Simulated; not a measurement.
# RbCl (rocksalt): from the first guess to the electronic structure

Aim: bring RbCl (rocksalt) to zero pressure, then compute its bands, density of states and charges.

Method: DFT PBEsol, scalar-relativistic, plane waves, PAW.

**1. The structure to begin with**

The structure is cubic, space group Fm-3m (No. 225). Conventional cell: a = 6.570 Å, b = 6.570 Å, c = 6.570 Å, α = 90.00°, β = 90.00°, γ = 90.00°. Around Rb (site symmetry m-3m) lie 6 Cl at 3.28 Å. Around Cl (site symmetry m-3m) lie 6 Rb at 3.28 Å.

Structure file:

```
CELL_PARAMETERS angstrom
0.00000 3.28488 3.28488
3.28488 0.00000 3.28488
3.28488 3.28488 0.00000
ATOMIC_POSITIONS crystal
Rb 0.50000 0.50000 0.50000
Cl 0.00000 0.00000 0.00000
```

**2. At the starting volume**

The input, input.yaml:

```yaml
crystal:
  lattice:
    - [0.0, 3.2848781803, 3.2848781803]
    - [3.2848781803, 0.0, 3.2848781803]
    - [3.2848781803, 3.2848781803, 0.0]
  atoms:
    - { symbol: Rb, position: [0.5, 0.5, 0.5] }
    - { symbol: Cl, position: [0.0, 0.0, 0.0] }
basis:
  ecutwfc: 420
  ecutrho_ratio: 4
kpoints:
  mp_grid: { grid: [8, 8, 8] }
hamiltonian:
  xc: pbesol
scf:
  occupations: { method: gaussian, width: 0.05 }
output:
  forces: true
  stress: true
  eigenvalues: true
```

After this run come: A step to a new volume; A step to a new volume; A single point with the electronic structure.

**Question.** What will these runs give? Wanted: space group; conventional cell; volume; pressure; gap.

The runs gave:

| quantity | value |
| --- | --- |
| space group | Fm-3m (No. 225) |
| conventional cell | a = 6.543 Å, b = 6.543 Å, c = 6.543 Å, α = 90.00°, β = 90.00°, γ = 90.00° |
| volume | 35.015 Å³/atom |
| pressure | 0.00 GPa |
| gap | 4.90 eV on the path, direct |

From the first run shown, the volume went from 35.45 to 35.02 Å³/atom (-1.2 %) in 3 runs, where the pressure is zero within 0.01 GPa. The valence top lies at Γ and the conduction bottom at Γ, 4.90 eV higher: a direct gap; the top 0.3 eV of the valence band is led by Cl 3p (98 % of the projected weight), the lowest 1.5 eV of the conduction band by Rb 5s (80 % of the projected weight). It is the Kohn-Sham gap of a semilocal functional; such gaps usually fall short of measured ones. A measured lattice constant a of RbCl is 6.581 Å (300.15 K; a printed reference work, data compilation); the calculated 6.543 Å misses it by -0.6 %. The calculation is for 0 K without zero-point motion.

**Sources of the measured values.**

A printed reference work, data compilation reports, for a bulk crystal of RbCl at 300.15 K: lattice constant a 6.581 Å.

Time and hardware: 4 timed runs behind this (PBEsol single point; inputs of 2 atoms) took 0.89 to 3.6 s of wall time each, on 4 threads (processor not recorded). The program was a development build.
